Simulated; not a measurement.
**RhO: before and after**

Computed with an electronic-structure code, DFT PBE, scalar-relativistic, plane waves, PAW. All cells share a 420 eV cutoff and Γ-centred k meshes spaced at most 0.3 Å⁻¹ (0.19 for metals, 2π included).

The start was the CuAu (L1_0) type (P4/mmm, No. 123), relaxed within its symmetry, which ended in Pm-3m (No. 221). A cell of 8 atoms (4 times the primitive one) was then disturbed at random, relaxed without symmetry and relaxed once more on a fine mesh. For metals, differences of a few meV/atom aren't resolved.

Before:

```
Rh O
1.0
     2.76022    0.00000    0.00000
     0.00000    2.76022    0.00000
     0.00000    0.00000    2.76022
Rh O
1 1
Direct
  0.50000 0.50000 0.50000
  0.00000 0.00000 0.00000
```

After:

```cif
data_structure
_symmetry_space_group_name_H-M 'Cc'
_symmetry_Int_Tables_number 9
_cell_length_a 2.7537
_cell_length_b 12.5889
_cell_length_c 5.3496
_cell_angle_alpha 90.000
_cell_angle_beta 98.150
_cell_angle_gamma 90.000
_cell_volume 183.57
loop_
_atom_site_label
_atom_site_type_symbol
_atom_site_symmetry_multiplicity
_atom_site_Wyckoff_symbol
_atom_site_fract_x
_atom_site_fract_y
_atom_site_fract_z
_atom_site_occupancy
Rh1 Rh 4 a 0.45875 0.83640 0.77593 1
Rh2 Rh 4 a 0.66440 0.91370 0.22392 1
O1 O 4 a 0.37519 0.55758 0.12451 1
O2 O 4 a 0.99967 0.72748 0.87574 1
```

**Question.** Is this a distortion of the same structure or a reconstruction, and what lowers the energy?

**Answer.** A reconstruction, from Pm-3m (No. 221) to Cc (No. 9). Each Rh has on average 4 Rh contacts in place of 6, longer on average (2.76 → 2.82 Å); each O has on average 4 Rh contacts in place of 8, shorter on average (2.39 → 2.09 Å).

**Question.** What does it gain?

**Answer.** 731 meV/atom, with the volume going from 10.51 to 11.47 Å³/atom. Against the elements the energy goes from 0.43 to -0.30 eV/atom.

Cost: 4 runs of about 16 core-minutes in all, on Intel Xeon 6975P-C (Granite Rapids) (shared hosts).